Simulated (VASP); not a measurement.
TaTi:

```
Ti Ta
1.0
     3.24769    0.00000    0.00000
    -1.62384    2.81258    0.00000
     0.00000    0.00000    4.16718
Ti Ta
1 1
Cartesian
  0.0000 0.0000 2.0836
  0.0000 0.0000 0.0000
```

The cell was built by a generator and needn't be a form met in nature.

| Item | Value |
| --- | --- |
| Program | VASP 6.6.1 |
| Task | relaxation of cell and atoms |
| Functional | PBE |
| Potentials or basis | VASP PAW PBE potentials, release 64 (Ti_sv, Ta_pv) |
| Cutoff | 520 eV |
| k mesh | 7 × 7 × 5 |
| Occupations | gaussian, width 0.15 eV |
| Spin | no spin polarisation |

At the start: pressure 17.3 GPa; volume 19.03 Å³/atom.

Q: How do energy, volume and symmetry change on relaxing?

A: Over 9 steps the energy falls by 1296.6 meV/atom and the volume is 18.86 Å³/atom (-0.9 %); space group P6/mmm (No. 191, to 0.05 Å).

The path:
| step | energy change (eV) | largest force (eV/Å) | pressure (GPa) | volume (Å³) |
| --- | --- | --- | --- | --- |
| 1 | 0.0000 | 0.0000 | 17.26 | 38.06 |
| 2 | -1.7689 | 0.0000 | -14.63 | 46.05 |
| 3 | -2.1161 | 0.0000 | -13.75 | 43.26 |
| 4 | -2.1859 | 0.0000 | -15.18 | 44.01 |
| 5 | -2.0670 | 0.0000 | 16.46 | 33.86 |
| 6 | -2.5574 | 0.0000 | -4.11 | 39.14 |
| 7 | -2.5628 | 0.0000 | -3.25 | 38.77 |
| 8 | -2.5856 | 0.0000 | 0.90 | 37.22 |
| 9 | -2.5932 | 0.0000 | -0.48 | 37.71 |

Final structure:
```yaml
crystal:
  lattice:
    - [2.83870, 0.00000, 0.00000]
    - [-1.41935, 2.45839, 0.00000]
    - [0.00000, 0.00000, 5.40419]
  atoms:
    - { symbol: Ti, position: [0.00000, 0.00000, 0.50000] }
    - { symbol: Ta, position: [0.00000, 0.00000, 0.00000] }
```

The PBE cell relaxation behind this (2 atoms in its input) needed 48 s on one MPI rank of Intel Xeon 6975P-C (Granite Rapids). Command: `mpirun -np 1 vasp_std > vasp.out`. The host was shared with other jobs, which can slow a run.
